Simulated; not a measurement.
input.yaml

```yaml
crystal:
  lattice:
    - [4.2986541784, 0.0, 0.0]
    - [0.0, 4.2986541784, 0.0]
    - [0.0, 0.0, 4.2986541784]
  atoms:
    - { symbol: K, position: [0.0, 0.0, 0.0] }
hamiltonian:
  xc: r2scan
  pseudopotentials:
    kind: paw
    paw:
      K: "pseudopotentials/K.paw"
basis:
  ecutwfc: 500
  fft_grid_basis: typed
kpoints:
  mp_grid: { grid: [12, 12, 12], shift: [0, 0, 0] }
magnetization:
  spin_polarized: false
scf:
  occupations: { method: fermi_dirac, width: 0.1 }
```

and its output:

```
Engine: dft, x86_64-unknown-linux-gnu
Pseudopotentials: kind: paw
Pseudopotential: K, paw, valence charge 9, recommended cutoff 500 eV (meta_gga) 
Functional definition: r2SCAN
  parameter k0 = 0.174
  parameter k1 = 0.065
  parameter a1 = 4.9479
  exchange = r2scan_x(k0 = k0, k1 = k1, a1 = a1)
  correlation = r2scan_c
Crystal: 1 atoms, lattice volume = 79.432 Å³
Basis set: ecut = 500 eV, 2007 PW (Γ), exchange–correlation on 128×128×128 points (64 copies of the dense FFT grid, shifted against one another)
Bands: 9, of which v1, the nominal top of the filled ones, is band 5 counted from 1 (4 counted from 0)
Symmetry: 48 space group operations
Space group: Pm-3m (ITA 221), of the structure as read, at distance tolerance 4.3e-5 Å
k-points: 84 of 1728
Non-local potential: K, projectors of the file, l = 0: 3, l = 1: 2, l = 2: 2
PAW form: soft (Blöchl's): semilocal exchange-correlation on the pseudo side does not see the compensation charge
PAW frozen core: K, regenerated for the run's functional (the file was generated under x = pbe(κ = 0.804, μ = 0.2195149727645171), c = pbe(β = 0.06672455060314922))
PAW one-centre angular grid: K, 302 points (default); XC on 160 Gauss nodes
Initial density: superposition of atomic densities (neutral atoms: chi_scale 0, normalization atom), corrected by the library's trained network
Initial wavefunctions: pseudopotential atomic-orbital guess
Functional: x = r2scan, c = r2scan; τ floored in thin density (d = 2e-4 eV/Å³)
SCF iter   1: F=—  HF=-1542.382072 eV  |F-HF|=—  |Δ(HF+E_count)|=         —  Δρ=2.35e-3  dr2=3.46e-3  dr2_τ=1.30e-4  ethr=1.77e-3  ⟨swp⟩=5.2  Hψ=5564  notcnv=0
SCF iter   2: F=—  HF=-1542.381138 eV  |F-HF|=—  |Δ(HF+E_count)|=   9.33e-4  Δρ=1.31e-3  dr2=1.68e-3  dr2_τ=2.32e-5  ethr=3.85e-5  ⟨swp⟩=2.4  Hψ=1915  notcnv=0
SCF iter   3: F=—  HF=-1542.382493 eV  |F-HF|=—  |Δ(HF+E_count)|=   1.35e-3  Δρ=2.26e-4  dr2=1.15e-4  dr2_τ=8.95e-6  ethr=1.86e-5  ⟨swp⟩=3.0  Hψ=1417  notcnv=0
SCF iter   4: F=—  HF=-1542.382462 eV  |F-HF|=—  |Δ(HF+E_count)|=   3.08e-5  Δρ=1.09e-4  dr2=9.41e-6  dr2_τ=1.95e-6  ethr=1.28e-6  ⟨swp⟩=2.4  Hψ=1134  notcnv=0
SCF iter   5: F=—  HF=-1542.382459 eV  |F-HF|=—  |Δ(HF+E_count)|=   3.09e-6  Δρ=1.89e-5  dr2=5.16e-7  dr2_τ=2.02e-8  ethr=1.05e-7  ⟨swp⟩=2.6  Hψ=1107  notcnv=0
SCF iter   6: F=-1542.382459 eV  HF=-1542.382459 eV  |F-HF|=1.17e-9  |Δ(HF+E_count)|=   3.60e-7  Δρ=8.82e-7  dr2=9.55e-10  dr2_τ=5.01e-11  ethr=1.11e-9  ⟨swp⟩=2.1  Hψ=1483  notcnv=0
SCF 1 converged in 6 iterations: F = -1542.382459 eV  dr2 = 9.55e-10
SCF converged after 6 iterations
Free energy (F): -1542.382459 eV
Harris-Foulkes:  -1542.382459 eV  (|F-HF|=1.17e-9)
Internal energy: -1542.357302 eV  (E = F + TS)
E sigma→0 (E₀):  -1542.369881 eV
Entropy (-TS):   -0.025156 eV (-25.156 meV/atom)
Fermi energy:    1.547569 eV
--- Per-component energies (eV) ---
  E_band       = -153.826020
  E_kinetic    = 252.077392
  E_local      = -783.297775  (includes V_loc(G=0)·N_el)
  E_nonlocal   = 12.770577
  E_hartree    = 281.264835
  E_xc         = -132.155773
  E_vxc        = -183.912928  (∫ρ·V_xc dr)
  E_paw        = -787.892651  (= ΣΔE_a)
  E_vpaw       = -25.167224  (= ΣTr[D̂ρ^β])
  E_aug_tail   = -0.000002  (compensation charges beyond the density's cutoff)
  E_vtau       = 11.174077  (kinetic-family band-sum trace: ∫τ·v_τ [+ j·A + Jᵃ·Aᵃ] dr)
  E_ewald      = -384.927720
  E_core_change = -0.196185  (= ΣΔE_core)
  E_smearing   = -0.025156  (= −TS)
  E_closure    = 0.000000  (closes the sum)
  Σ components = -1542.382459   (vs F -1542.382459, Δ=0.00e0)
```

Command:

```sh
dft run input.yaml --threads 1 --pin off --max-ram 3584MiB --backend cpu --events-out ev --progress --plain --runs-dir out
```

On 1 thread of Intel(R) Xeon(R) Platinum 8259CL CPU @ 2.50GHz (Skylake/Cascade Lake) (shared host) this took about 7.6 s of wall time and 7.5 s of CPU time.
